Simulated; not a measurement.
All numbers below come from DFT PBE, scalar-relativistic, plane waves, PAW. Settings: cutoff 420 eV, Γ-centred meshes spaced at most about 0.3 Å⁻¹, and about 0.25 Å⁻¹ or finer for metals (2π included), Gaussian smearing. No spin polarisation.

All energies are static (0 K, no zero-point motion).

Question: Which of these relaxed structures of Sn3Te2O is the lowest in energy?
A.

```xyz
6
Lattice="4.2611 0.0000 0.0000 0.0000 4.5014 0.0000 0.0000 0.0000 8.8091" Properties=species:S:1:pos:R:3 pbc="T T T"
Sn    0.0000    2.2507    0.9267
Sn    0.0000    2.2507    6.6333
Sn    2.1306    2.2507    3.7971
Te    2.1306    0.0000    0.3209
Te    0.0000    0.0000    4.4413
O     2.1306    2.2507    5.9034
```

B.

```xyz
12
Lattice="4.4165 0.0000 0.0000 0.0000 4.4165 0.0000 0.0000 0.0000 19.9008" Properties=species:S:1:pos:R:3 pbc="T T T"
Sn    2.2082    0.0000    8.0957
Sn    0.0000    2.2082   11.8052
Sn    0.0000    2.2082    5.3546
Sn    0.0000    2.2082   18.9812
Sn    2.2082    0.0000    0.9196
Sn    2.2082    0.0000   14.5462
Te    0.0000    2.2082    8.3430
Te    2.2082    0.0000   11.5579
Te    2.2082    0.0000    5.0658
Te    0.0000    2.2082   14.8351
O     2.2082    2.2082    0.0000
O     0.0000    0.0000    0.0000
```

C.

```xyz
6
Lattice="3.3710 1.9462 3.8833 -3.3710 1.9462 3.8833 0.0000 -3.8925 3.8833" Properties=species:S:1:pos:R:3 pbc="T T T"
Sn   -1.6855   -0.9731    3.8833
Sn    1.6855   -0.9731    3.8833
Sn    0.0000    1.9462    3.8833
Te    0.0000    0.0000   10.1639
Te    0.0000    0.0000    1.4860
O     0.0000    0.0000    5.8249
```

Answer: B. The next of these, A, lies 71 meV/atom higher. Forms: B P4/nmm; A Pmm2; C R-3m. C holds Te–Te pairs (shortest 2.97 Å) (bonds between like non-metal atoms; other contacts aren't counted). All come from invented guesses.

Weakly bound directions are ill-defined at this level, which has no dispersion term (P4/nmm, Pmm2), and this can change margins and order among such cells. These runs have no spin–orbit coupling, which can matter for Te. Cells relaxed within their symmetry can be saddle points. Some structure types and database cells were kept out of the candidates from the start, so a known form may be missing.
